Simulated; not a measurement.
# ZnSnSb2: the cell at several levels of theory

Aim: relax an ordered 8-atom cell of ZnSnSb2 on the zincblende lattice (I-42d) with PBE and r2SCAN and see how far the functionals disagree on the cell. This is a trial cell built on a prototype, not taken from a measured structure, and it needn't be the compound's ground state.

Code: an electronic-structure code. PAW datasets, plane waves, zero pressure. All values are calculated for a non-magnetic cell, which may be hypothetical.

## 1. The system as given

The symmetry is I-42d (No. 122, tetragonal); a = 6.173 Å, c = 12.346 Å in the conventional setting, 29.40 Å³ an atom. Zn has 4 Sb at 2.67 Å; Sb has 2 Zn at 2.67 Å and 2 Sn at 2.67 Å; Sn has 4 Sb at 2.67 Å.

The structure in full:

```
CELL_PARAMETERS angstrom
-3.08646 3.08646 6.17291
3.08646 -3.08646 6.17291
3.08646 3.08646 -6.17291
ATOMIC_POSITIONS crystal
Zn 0.00000 0.00000 0.00000
Sb 0.37500 0.37500 0.50000
Zn 0.75000 0.25000 0.50000
Sb 0.12500 0.62500 0.00000
Sn 0.50000 0.50000 0.00000
Sb 0.87500 0.87500 0.50000
Sn 0.25000 0.75000 0.50000
Sb 0.62500 0.12500 0.00000
```

## 2. Relaxation with PBE

Contents of input.yaml:

```yaml
crystal:
  lattice:
    - [-3.0864568041, 3.0864568041, 6.1729136081]
    - [3.0864568041, -3.0864568041, 6.1729136081]
    - [3.0864568041, 3.0864568041, -6.1729136081]
  atoms:
    - { symbol: Zn, position: [0.0, 0.0, 0.0] }
    - { symbol: Sb, position: [0.375, 0.375, 0.5] }
    - { symbol: Zn, position: [0.75, 0.25, 0.5] }
    - { symbol: Sb, position: [0.125, 0.625, 0.0] }
    - { symbol: Sn, position: [0.5, 0.5, 0.0] }
    - { symbol: Sb, position: [0.875, 0.875, 0.5] }
    - { symbol: Sn, position: [0.25, 0.75, 0.5] }
    - { symbol: Sb, position: [0.625, 0.125, 0.0] }
kpoints:
  mp_grid: { grid: [6, 6, 6] }
hamiltonian:
  xc: pbe
scf:
  occupations: { method: fermi_dirac, width: 0.02 }
relax:
  f_tol: 0.005
  cell: {}
```

Output:

```text
Engine: dft, x86_64-unknown-linux-gnu
Pseudopotentials: kind: paw
Pseudopotential: Zn, paw, valence charge 12, recommended cutoff 420 eV (normal), Zn.paw
Pseudopotential: Sb, paw, valence charge 15, recommended cutoff 420 eV (normal), Sb.paw
Pseudopotential: Sn, paw, valence charge 14, recommended cutoff 420 eV (normal), Sn.paw
Functional definition: PBE
  parameter kappa = 0.804
  parameter beta = 0.06672455060314922
  exchange = pbe_x(kappa = kappa, mu = beta*pi^2/3)
  correlation = pbe_c(beta = beta)
Crystal: 8 atoms, lattice volume = 235.218 Å³
Basis set: ecut = 420 eV, 4589 PW (Γ), exchange–correlation on 108×108×108 points (8 copies of the dense FFT grid, shifted against one another)
Bands: 68, of which v1, the nominal top of the filled ones, is band 56 counted from 1 (55 counted from 0)
Symmetry: 8 space group operations
Space group: I-42d (ITA 122), of the structure as read, at distance tolerance 6.2e-5 Å
k-points: 30 of 216 (time reversal used)
Non-local potential: Zn, projectors of the file, l = 0: 2, l = 1: 2, l = 2: 3, l = 3: 1
Non-local potential: Sb, projectors of the file, l = 0: 2, l = 1: 2, l = 2: 2, l = 3: 2
Non-local potential: Sn, projectors of the file, l = 0: 2, l = 1: 2, l = 2: 2, l = 3: 2
PAW form: soft (Blöchl's): semilocal exchange-correlation on the pseudo side does not see the compensation charge
PAW one-centre angular grid: Zn, 590 points (default); XC on 64 Gauss nodes
PAW one-centre angular grid: Sb, 590 points (default); XC on 64 Gauss nodes
PAW one-centre angular grid: Sn, 590 points (default); XC on 64 Gauss nodes
Initial density: superposition of atomic densities (neutral atoms: chi_scale 0, normalization atom), corrected by the library's trained network
Initial wavefunctions: pseudopotential atomic-orbital guess
Functional: x = pbe(κ = 0.804, μ = 0.2195149727645171), c = pbe(β = 0.06672455060314922)
SCF iter   1: F=—  HF=-44623.928533 eV  |F-HF|=—  |Δ(HF+E_count)|=         —  Δρ=9.12e-4  dr2=2.48e-3  ethr=1.77e-3  ⟨swp⟩=9.0  Hψ=9303  notcnv=0  defer=3
preconditioner: auto → Resta (q_TF=auto, 2.411 Å⁻¹)  ε∞=4.7  [insulator: Δε(μ)=0.321 eV  Ē_g=9.109 eV  σ=0.020 eV  W_gap=1.00  n_scr=60 (ndim 8)  ℏωp=17.5 eV  f_vac=0.075  D(μ)=0.00/eV (n_scr^D=0)  ε∞_Penn≈4.7]
SCF iter   2: F=—  HF=-44623.929612 eV  |F-HF|=—  |Δ(HF+E_count)|=   1.08e-3  Δρ=4.65e-4  dr2=6.65e-4  ethr=2.22e-6  ⟨swp⟩=2.9  Hψ=4891  notcnv=0  defer=59
SCF iter   3: F=—  HF=-44623.930293 eV  |F-HF|=—  |Δ(HF+E_count)|=   6.81e-4  Δρ=3.10e-4  dr2=2.33e-4  ethr=5.94e-7  ⟨swp⟩=2.0  Hψ=2755  notcnv=0  defer=59
SCF iter   4: F=—  HF=-44623.930772 eV  |F-HF|=—  |Δ(HF+E_count)|=   4.78e-4  Δρ=1.02e-4  dr2=2.43e-5  ethr=2.08e-7  ⟨swp⟩=2.0  Hψ=2751  notcnv=0  defer=59
SCF iter   5: F=—  HF=-44623.930625 eV  |F-HF|=—  |Δ(HF+E_count)|=   1.46e-4  Δρ=4.24e-5  dr2=6.50e-6  ethr=2.17e-8  ⟨swp⟩=2.0  Hψ=2748  notcnv=0  defer=59
SCF iter   6: F=—  HF=-44623.930634 eV  |F-HF|=—  |Δ(HF+E_count)|=   8.93e-6  Δρ=1.20e-5  dr2=4.27e-7  ethr=5.80e-9  ⟨swp⟩=2.0  Hψ=2761  notcnv=0  defer=59
SCF iter   7: F=-44623.930635 eV  HF=-44623.930635 eV  |F-HF|=4.54e-8  |Δ(HF+E_count)|=   6.02e-7  Δρ=4.61e-6  dr2=5.17e-8  ethr=8.93e-11  ⟨swp⟩=5.0  Hψ=7076  notcnv=0
SCF 1 converged in 7 iterations: F = -44623.930635 eV  dr2 = 5.17e-8
relax step   1: F+E_penalty+E_count = -44623.93063495 eV  Δ(F+E_penalty+E_count) = +0.000e0 eV  max|allowed force component| = 1.717e0 eV/Å  Δτ_max = 0.0000 Å  P = +7.155 GPa  Ω = 235.218 Å³  (7 SCF iters, dr2 threshold 1.00e-7 eV, accepted)
Crystal: 8 atoms, lattice volume = 259.727 Å³
Basis set: ecut = 420 eV, 5021 PW (Γ), exchange–correlation on 108×108×108 points (8 copies of the dense FFT grid, shifted against one another)
Initial density: handed on by an earlier stage of this run
Initial wavefunctions: those handed on with the density
iter 1 solved again at ethr=8.11e-5 eV; its pass at ethr=3.10e-3 eV (dr2=9.09e-2 eV) is discarded
SCF iter   1: F=—  HF=-44624.919345 eV  |F-HF|=—  |Δ(HF+E_count)|=         —  Δρ=7.39e-3  dr2=9.04e-2  ethr=8.11e-5  ⟨swp⟩=3.0  Hψ=12040  notcnv=0
preconditioner: auto → Kerker (q_TF=auto, 2.371 Å⁻¹)  [metal: Δε(μ)=0.075 eV  Ē_g=8.672 eV  σ=0.020 eV  W_gap=0.49  n_scr=60 (ndim 8)  ℏωp=16.6 eV  f_vac=0.112  D(μ)=0.36/eV (n_scr^D=0)]
SCF iter   2: F=—  HF=-44624.923251 eV  |F-HF|=—  |Δ(HF+E_count)|=   3.91e-3  Δρ=4.46e-3  dr2=3.91e-2  ethr=8.07e-5  ⟨swp⟩=2.0  Hψ=2356  notcnv=0
SCF iter   3: F=—  HF=-44624.931773 eV  |F-HF|=—  |Δ(HF+E_count)|=   8.52e-3  Δρ=1.76e-3  dr2=5.89e-3  ethr=3.49e-5  ⟨swp⟩=3.1  Hψ=3447  notcnv=0
SCF iter   4: F=—  HF=-44624.929702 eV  |F-HF|=—  |Δ(HF+E_count)|=   2.07e-3  Δρ=6.46e-4  dr2=1.48e-3  ethr=5.26e-6  ⟨swp⟩=2.0  Hψ=3093  notcnv=0
SCF iter   5: F=—  HF=-44624.929473 eV  |F-HF|=—  |Δ(HF+E_count)|=   2.29e-4  Δρ=2.43e-4  dr2=2.84e-4  ethr=1.32e-6  ⟨swp⟩=2.0  Hψ=3285  notcnv=0  defer=27
SCF iter   6: F=—  HF=-44624.930554 eV  |F-HF|=—  |Δ(HF+E_count)|=   1.08e-3  Δρ=1.10e-4  dr2=6.31e-5  ethr=2.53e-7  ⟨swp⟩=2.0  Hψ=2761  notcnv=0  defer=27
SCF iter   7: F=—  HF=-44624.930627 eV  |F-HF|=—  |Δ(HF+E_count)|=   7.24e-5  Δρ=2.98e-5  dr2=3.50e-6  ethr=5.63e-8  ⟨swp⟩=2.0  Hψ=2763  notcnv=0  defer=27
SCF iter   8: F=-44624.930629 eV  HF=-44624.930629 eV  |F-HF|=7.35e-7  |Δ(HF+E_count)|=   1.73e-6  Δρ=1.76e-5  dr2=6.61e-7  ethr=7.14e-10  ⟨swp⟩=5.1  Hψ=7900  notcnv=0
SCF 2 converged in 8 iterations: F = -44624.930629 eV  dr2 = 6.61e-7
relax step   2: F+E_penalty+E_count = -44624.93062940 eV  Δ(F+E_penalty+E_count) = -1.000e0 eV  max|allowed force component| = 2.387e-1 eV/Å  Δτ_max = 0.1950 Å  P = +0.205 GPa  Ω = 259.727 Å³  energy of the carried Pulay correction = -6.518e-3 eV  (8 SCF iters, dr2 threshold 8.00e-7 eV, accepted)
Crystal: 8 atoms, lattice volume = 262.831 Å³
Basis set: ecut = 420 eV, 5109 PW (Γ), exchange–correlation on 108×108×108 points (8 copies of the dense FFT grid, shifted against one another)
iter 1 solved again at ethr=3.56e-6 eV; its pass at ethr=3.10e-3 eV (dr2=3.99e-3 eV) is discarded
SCF iter   1: F=—  HF=-44624.947937 eV  |F-HF|=—  |Δ(HF+E_count)|=         —  Δρ=1.59e-3  dr2=4.10e-3  ethr=3.56e-6  ⟨swp⟩=3.1  Hψ=10429  notcnv=0
preconditioner: auto → Resta (q_TF=auto, 2.367 Å⁻¹)  ε∞=4.7  [insulator: Δε(μ)=0.140 eV  Ē_g=8.629 eV  σ=0.020 eV  W_gap=0.63  n_scr=60 (ndim 8)  ℏωp=16.5 eV  f_vac=0.102  D(μ)=0.31/eV (n_scr^D=0)  ε∞_Penn≈4.7]
SCF iter   2: F=—  HF=-44624.948043 eV  |F-HF|=—  |Δ(HF+E_count)|=   1.06e-4  Δρ=7.63e-4  dr2=1.25e-3  ethr=3.56e-6  ⟨swp⟩=2.0  Hψ=2354  notcnv=0
SCF iter   3: F=—  HF=-44624.948614 eV  |F-HF|=—  |Δ(HF+E_count)|=   5.71e-4  Δρ=5.71e-4  dr2=4.76e-4  ethr=1.11e-6  ⟨swp⟩=2.0  Hψ=2761  notcnv=0
SCF iter   4: F=—  HF=-44624.948351 eV  |F-HF|=—  |Δ(HF+E_count)|=   2.63e-4  Δρ=7.94e-5  dr2=1.79e-5  ethr=4.25e-7  ⟨swp⟩=2.0  Hψ=2593  notcnv=0
SCF iter   5: F=—  HF=-44624.948364 eV  |F-HF|=—  |Δ(HF+E_count)|=   1.26e-5  Δρ=2.00e-5  dr2=1.88e-6  ethr=1.59e-8  ⟨swp⟩=2.0  Hψ=2839  notcnv=0
SCF iter   6: F=-44624.948366 eV  HF=-44624.948366 eV  |F-HF|=3.79e-7  |Δ(HF+E_count)|=   2.14e-6  Δρ=9.64e-6  dr2=2.48e-7  ethr=7.14e-10  ⟨swp⟩=5.0  Hψ=7807  notcnv=0
SCF 3 converged in 6 iterations: F = -44624.948366 eV  dr2 = 2.48e-7
relax step   3: F+E_penalty+E_count = -44624.94836622 eV  Δ(F+E_penalty+E_count) = -1.774e-2 eV  max|allowed force component| = 9.225e-3 eV/Å  Δτ_max = 0.0356 Å  P = -0.176 GPa  Ω = 262.831 Å³  energy of the carried Pulay correction = -7.297e-3 eV  (6 SCF iters, dr2 threshold 8.00e-7 eV, accepted)
[... 11 lines left out ...]
relax step   4: F+E_penalty+E_count = -44624.94939862 eV  Δ(F+E_penalty+E_count) = -1.032e-3 eV  max|allowed force component| = 8.167e-3 eV/Å  Δτ_max = 0.0011 Å  P = +0.085 GPa  Ω = 261.144 Å³  energy of the carried Pulay correction = -6.875e-3 eV  (6 SCF iters, dr2 threshold 1.25e-7 eV, accepted)
[... 10 lines left out ...]
relax step   5: F+E_penalty+E_count = -44624.94941944 eV  Δ(F+E_penalty+E_count) = -2.082e-5 eV  max|allowed force component| = 5.236e-4 eV/Å  Δτ_max = 0.0007 Å  P = -0.000 GPa  Ω = 261.662 Å³  energy of the carried Pulay correction = -7.005e-3 eV  (5 SCF iters, dr2 threshold 1.98e-8 eV, accepted)
Initial wavefunctions: pseudopotential atomic-orbital guess (no wavefunctions were taken with the density)
iter 1 solved again at ethr=3.07e-7 eV; its pass at ethr=3.10e-3 eV (dr2=3.44e-4 eV) is discarded
SCF iter   1: F=—  HF=-44624.942154 eV  |F-HF|=—  |Δ(HF+E_count)|=         —  Δρ=4.22e-4  dr2=1.74e-5  ethr=3.07e-7  ⟨swp⟩=3.1  Hψ=14064  notcnv=0
preconditioner: auto → Resta (q_TF=auto, 2.368 Å⁻¹)  ε∞=4.7  [insulator: Δε(μ)=0.144 eV  Ē_g=8.647 eV  σ=0.020 eV  W_gap=0.65  n_scr=60 (ndim 8)  ℏωp=16.6 eV  f_vac=0.098  D(μ)=0.32/eV (n_scr^D=0)  ε∞_Penn≈4.7]
SCF iter   2: F=—  HF=-44624.952195 eV  |F-HF|=—  |Δ(HF+E_count)|=   1.00e-2  Δρ=2.32e-4  dr2=1.56e-5  ethr=1.55e-8  ⟨swp⟩=2.0  Hψ=3109  notcnv=0
SCF iter   3: F=—  HF=-44624.954858 eV  |F-HF|=—  |Δ(HF+E_count)|=   2.66e-3  Δρ=8.55e-5  dr2=6.91e-7  ethr=1.39e-8  ⟨swp⟩=2.0  Hψ=2812  notcnv=0
SCF iter   4: F=—  HF=-44624.955364 eV  |F-HF|=—  |Δ(HF+E_count)|=   5.06e-4  Δρ=6.70e-6  dr2=8.21e-8  ethr=6.17e-10  ⟨swp⟩=2.0  Hψ=2823  notcnv=0
SCF iter   5: F=—  HF=-44624.955365 eV  |F-HF|=—  |Δ(HF+E_count)|=   8.01e-7  Δρ=3.03e-6  dr2=2.61e-8  ethr=7.33e-11  ⟨swp⟩=2.0  Hψ=2684  notcnv=0
SCF iter   6: F=—  HF=-44624.955365 eV  |F-HF|=—  |Δ(HF+E_count)|=   2.40e-7  Δρ=1.10e-6  dr2=5.78e-9  ethr=2.33e-11  ⟨swp⟩=2.0  Hψ=2819  notcnv=0
SCF iter   7: F=—  HF=-44624.955365 eV  |F-HF|=—  |Δ(HF+E_count)|=   3.24e-8  Δρ=4.58e-7  dr2=1.02e-9  ethr=5.16e-12  ⟨swp⟩=2.0  Hψ=2823  notcnv=0
SCF iter   8: F=—  HF=-44624.955365 eV  |F-HF|=—  |Δ(HF+E_count)|=   1.19e-9  Δρ=1.32e-7  dr2=9.32e-11  ethr=1.00e-12  ⟨swp⟩=2.0  Hψ=2823  notcnv=0
SCF iter   9: F=-44624.955365 eV  HF=-44624.955365 eV  |F-HF|=0.00e0  |Δ(HF+E_count)|=  1.60e-10  Δρ=1.95e-8  dr2=8.38e-13  ethr=1.00e-12  ⟨swp⟩=5.0  Hψ=6570  notcnv=0
SCF 6 converged in 9 iterations: F = -44624.955365 eV  dr2 = 8.38e-13
relax step   6: F+E_penalty+E_count = -44624.95536489 eV  Δ(F+E_penalty+E_count) = -5.945e-3 eV  max|allowed force component| = 5.091e-4 eV/Å  Δτ_max = 0.0000 Å  P = -0.011 GPa  Ω = 261.662 Å³  stress off target by 1.10e-2 GPa  SCF on the basis re-selected at this cell (its energy is not comparable with the rows above)  (9 SCF iters)
basis re-selected at this cell: Δ(F+E_penalty+E_count) = -5.945e-3 eV, ΔP = -0.011 GPa vs the last step (what re-selecting the basis moved, of the pressure what is left beyond the Pulay correction that the steps carried, after the strain that the cell walked since its last selection, with what the two solves' SCF thresholds leave and, on support functions, any second-order correction that the steps lacked; it is no measure of the basis error at this ecutwfc). This SCF's stress stands 1.10e-2 GPa from its target on what of the cell is left free (relax.cell.stress_tol is 5.00e-2 GPa) and its largest allowed force component is 5.09e-4 eV/Å (relax.f_tol is 5.00e-3 eV/Å): within both
SCF converged after 9 iterations
Free energy (F): -44624.955365 eV
Harris-Foulkes:  -44624.955365 eV  (|F-HF|=0.00e0)
Internal energy: -44624.954989 eV  (E = F + TS)
E sigma→0 (E₀):  -44624.955177 eV
Entropy (-TS):   -0.000376 eV (-0.047 meV/atom)
Fermi energy:    7.120548 eV
--- Per-component energies (eV) ---
  E_band       = -1081.004194
  E_kinetic    = 1461.275620
  E_local      = -13642.811019  (includes V_loc(G=0)·N_el)
  E_nonlocal   = 2610.951596
  E_hartree    = 6327.018696
  E_xc         = -1589.705994
  E_vxc        = -676.479173  (∫ρ·V_xc dr)
  E_paw        = -30233.000476  (= ΣΔE_a)
  E_vpaw       = -3487.977776  (= ΣTr[D̂ρ^β])
  E_aug_tail   = -0.000730  (compensation charges beyond the density's cutoff)
  E_ewald      = -9558.682682
  E_smearing   = -0.000376  (= −TS)
  E_closure    = -0.000000  (closes the sum)
  Σ components = -44624.955365   (vs F -44624.955365, Δ=0.00e0)
--- Forces (eV/Å), atoms counted from 1 ---
  atom   1  Zn     0.00000000     0.00000000    -0.00000000
  atom   2  Sb    -0.00050912     0.00000000     0.00000000
  atom   3  Zn     0.00000000     0.00000000     0.00000000
  atom   4  Sb    -0.00000000    -0.00050912    -0.00000000
  atom   5  Sn     0.00000000    -0.00000000     0.00000000
  atom   6  Sb     0.00050912     0.00000000     0.00000000
  atom   7  Sn     0.00000000    -0.00000000     0.00000000
  atom   8  Sb    -0.00000000     0.00050912     0.00000000
  max |Σ_I F_I| component: 1.28e-16 eV/Å
--- Stress (GPa, compression-positive) ---
       -0.010955      -0.000000      -0.000000
       -0.000000      -0.010955       0.000000
       -0.000000       0.000000      -0.010990
  P = ⅓ Tr σ = -0.0110 GPa (-0.110 kbar)
--- Band table (eV; the first three rows and the last of 30) ---
  k-point 0: bands = ["-21.7112", "-21.7111", "-21.7091", "-21.7091", "-21.7061", "-21.7052", "-21.7052", "-21.7051", "-21.6314", "-21.6305", "-21.6297", "-21.6297", "-21.6130", "-21.6118", "-21.6093", "-21.6093", "-21.5924", "-21.5922", "-21.5922", "-21.5921", "-14.6074", "-14.6054", "-14.6054", "-14.6001", "-14.5945", "-14.5945", "-14.5794", "-14.5781", "-14.5775", "-14.5748", "-3.9074", "-2.0467", "-2.0274", "-2.0274", "-0.5339", "-0.0020", "-0.0020", "0.0008", "0.0756", "0.0806", "0.0962", "0.1330", "0.2421", "0.2548", "0.2548", "0.6651", "2.1360", "4.0445", "4.0486", "4.0486", "4.0563", "4.8474", "4.8474", "6.7400", "7.1036", "7.1079", "7.1079", "7.8679", "8.2302", "9.4710", "9.4737", "9.4737", "10.7124", "10.8093", "10.9406", "10.9406", "11.5213", "11.5213"]
  k-point 1: bands = ["-21.7110", "-21.7110", "-21.7093", "-21.7093", "-21.7061", "-21.7054", "-21.7052", "-21.7051", "-21.6312", "-21.6304", "-21.6298", "-21.6298", "-21.6126", "-21.6115", "-21.6097", "-21.6096", "-21.5924", "-21.5922", "-21.5921", "-21.5921", "-14.6075", "-14.6056", "-14.6046", "-14.5999", "-14.5951", "-14.5950", "-14.5792", "-14.5781", "-14.5772", "-14.5750", "-3.7586", "-2.2389", "-2.1866", "-2.0435", "-0.3829", "-0.0498", "-0.0016", "0.0020", "0.0841", "0.0847", "0.0953", "0.0992", "0.1524", "0.2473", "0.2798", "0.9048", "2.1931", "3.8295", "3.8807", "4.1651", "4.6290", "4.9435", "5.0087", "5.2661", "6.4853", "7.0037", "8.0264", "8.0929", "9.1928", "9.5225", "9.5529", "9.8816", "10.1431", "10.3826", "10.5187", "11.2391", "11.9348", "12.3021"]
  k-point 2: bands = ["-21.7105", "-21.7105", "-21.7097", "-21.7097", "-21.7060", "-21.7056", "-21.7051", "-21.7050", "-21.6308", "-21.6304", "-21.6301", "-21.6301", "-21.6118", "-21.6110", "-21.6104", "-21.6102", "-21.5924", "-21.5923", "-21.5921", "-21.5921", "-14.6072", "-14.6060", "-14.6026", "-14.5994", "-14.5969", "-14.5962", "-14.5787", "-14.5781", "-14.5767", "-14.5754", "-3.3552", "-2.5822", "-2.4342", "-2.1600", "-0.1475", "-0.1026", "0.0022", "0.0048", "0.0737", "0.0906", "0.0918", "0.0939", "0.1108", "0.1629", "0.3895", "0.9395", "2.1821", "3.4935", "3.6527", "4.6759", "4.9216", "5.0452", "5.4077", "5.5880", "5.9090", "6.6847", "8.0412", "8.1328", "9.0401", "9.1501", "10.0042", "10.2368", "10.2648", "10.4962", "11.2452", "11.3638", "12.0079", "12.3087"]
  k-point 29: bands = ["-21.7112", "-21.7112", "-21.7090", "-21.7090", "-21.7056", "-21.7056", "-21.7053", "-21.7053", "-21.6309", "-21.6309", "-21.6297", "-21.6297", "-21.6125", "-21.6125", "-21.6093", "-21.6093", "-21.5922", "-21.5922", "-21.5921", "-21.5921", "-14.6070", "-14.6070", "-14.6037", "-14.6037", "-14.5929", "-14.5929", "-14.5795", "-14.5795", "-14.5755", "-14.5755", "-3.2351", "-3.2351", "-2.0408", "-2.0408", "-0.1449", "-0.1449", "0.0096", "0.0096", "0.0618", "0.0618", "0.1082", "0.1082", "0.2101", "0.2101", "0.5416", "0.5416", "3.5822", "3.5822", "4.4908", "4.4908", "4.6730", "4.6730", "5.4884", "5.4884", "5.8503", "5.8503", "7.6443", "7.6443", "8.2504", "8.2504", "8.7032", "8.7032", "9.7252", "9.7252", "11.9188", "11.9188", "12.3993", "12.3993"]
--- Relaxed structure (5 steps of the walk, 5 accepted, 1 SCFs on fresh bases) ---
  F+E_penalty+E_count = -44624.95536489 eV   max|allowed force component| = 5.091e-4 eV/Å   (the final SCF, on the basis selected at the relaxed cell)
  cell:  # Å, volume = 261.6623 Å³
    - [-3.192723505595212, 3.192723505595212, 6.41739070957425]
    - [3.192723505595212, -3.192723505595212, 6.41739070957425]
    - [3.192723505595212, 3.192723505595212, -6.41739070957425]
  atoms:
    - { symbol: Zn, position: [1.4270639783039855e-19, 1.1218918352512903e-18, 1.2645982330816887e-18] }
    - { symbol: Sb, position: [0.375, 0.3488775740568743, 0.47387757405687425] }
    - { symbol: Zn, position: [0.75, 0.24999999999999997, 0.4999999999999999] }
    - { symbol: Sb, position: [0.0988775740568743, 0.6249999999999999, -0.026122425943125666] }
    - { symbol: Sn, position: [0.5, 0.5, 1.2645982330816893e-18] }
    - { symbol: Sb, position: [0.8749999999999999, 0.9011224259431255, 0.5261224259431256] }
    - { symbol: Sn, position: [0.24999999999999997, 0.75, 0.4999999999999999] }
    - { symbol: Sb, position: [0.6511224259431256, 0.12499999999999997, 0.026122425943125666] }
```

It took 52 s on 1 × GPU with 2 threads of an x86-64 CPU, shared host; peak host memory 1.2 GiB.

The path of the relaxation:

| step | energy change (meV/atom) | largest force (eV/Å) | pressure (GPa) | volume (Å³/atom) |
| --- | --- | --- | --- | --- |
| 1 | 0.0 | 1.7174 | 7.16 | 29.402 |
| 2 | -125.0 | 0.2387 | 0.20 | 32.466 |
| 3 | -127.2 | 0.0092 | -0.18 | 32.854 |
| 4 | -127.3 | 0.0082 | 0.09 | 32.643 |
| 5 | -127.3 | 0.0005 | 0.00 | 32.708 |
| 6 | -128.1 | 0.0005 | -0.01 | 32.708 |

Step 6 solves the same cell on a plane-wave basis chosen anew, so the energy can jump there without a move.

The table lists every geometry solved, with passes on a fresh basis, whose energies don't compare exactly with the rows above.

```
                       before   after    change
                a (Å)   6.173   6.385   +3.44 %
                c (Å)  12.346  12.835   +3.96 %
     volume (Å³/atom)  29.402  32.708  +11.24 %
shortest distance (Å)   2.673   2.677   +0.15 %
          space group   I-42d   I-42d      same
```

(Continued in part 2 of 2.)
